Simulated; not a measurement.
Pressure against volume: TlF

```yaml
crystal:
  lattice:
    - [0.00000, 3.07896, 3.07896]
    - [3.07896, 0.00000, 3.07896]
    - [3.07896, 3.07896, 0.00000]
  atoms:
    - { symbol: Tl, position: [0.00000, 0.00000, 0.00000] }
    - { symbol: F, position: [0.25000, 0.25000, 0.25000] }
```

The structure comes from a relaxation in the same program, started in the zincblende type, and has space group F-43m. Whether it is a known phase or the ground state wasn't checked.

No spin–orbit coupling, which matters for the heavy atoms here.

Methods: DFT, PBE, all-electron LAPW, scalar-relativistic; DFT, PBE, PAW with the program's default frozen-core files, scalar-relativistic.

For LAPW: a Γ-centred 13×13×13 k mesh, Fermi–Dirac smearing of 0.05 eV, basis error target 0.5 meV/atom, no spin polarisation. PAW takes a cutoff of 420 eV at this cell. The runs share mesh, smearing and spin set-up. Plane-wave (PAW) pressures include the program's estimate of the Pulay term.

The cell above is scaled evenly, with fractional coordinates and shape held.

| V/V(cell) | V (Å³/atom) | P, LAPW (GPa) | P, PAW (GPa) | gap on the k mesh, LAPW (eV) | free energy over the lowest listed, PAW (meV/atom) |
| --- | --- | --- | --- | --- | --- |
| 0.9405 | 27.452 | 1.55 | 1.55 | 3.09 | 8.1 |
| 0.9700 | 28.313 | 0.72 | 0.73 | 3.17 | 2.0 |
| 1.0000 | 29.188 | 0.02 | 0.02 | 3.24 | 0.0 |
| 1.0300 | 30.064 | ? | ? | ? | ? |
| 1.0600 | 30.940 | -1.08 | -1.08 | 3.36 | 6.2 |

Task: Fill in the row V/V(cell) = 1.0300.

Result: P, LAPW (GPa) = -0.58, P, PAW (GPa) = -0.58, gap on the k mesh, LAPW (eV) = 3.31, free energy over the lowest listed, PAW (meV/atom) = 1.6.

Task: What do Birch–Murnaghan fits to the pressures give?

Result: LAPW: V0 = 29.21 Å³/atom, B0 = 22 GPa, B0′ = 4.7; PAW: V0 = 29.21 Å³/atom, B0 = 22 GPa, B0′ = 4.7.

PAW's V0 lies 0.01 % from the all-electron value and its B0 -0.1 %. Symmetry fixes shape and coordinates here, so this is the relaxed modulus.

Timing: 10 timed runs behind this (inputs of 2 atoms) needed 6.2 to 58 s of wall time each (median 33 s), on one thread (processor not recorded). The program was a development build.
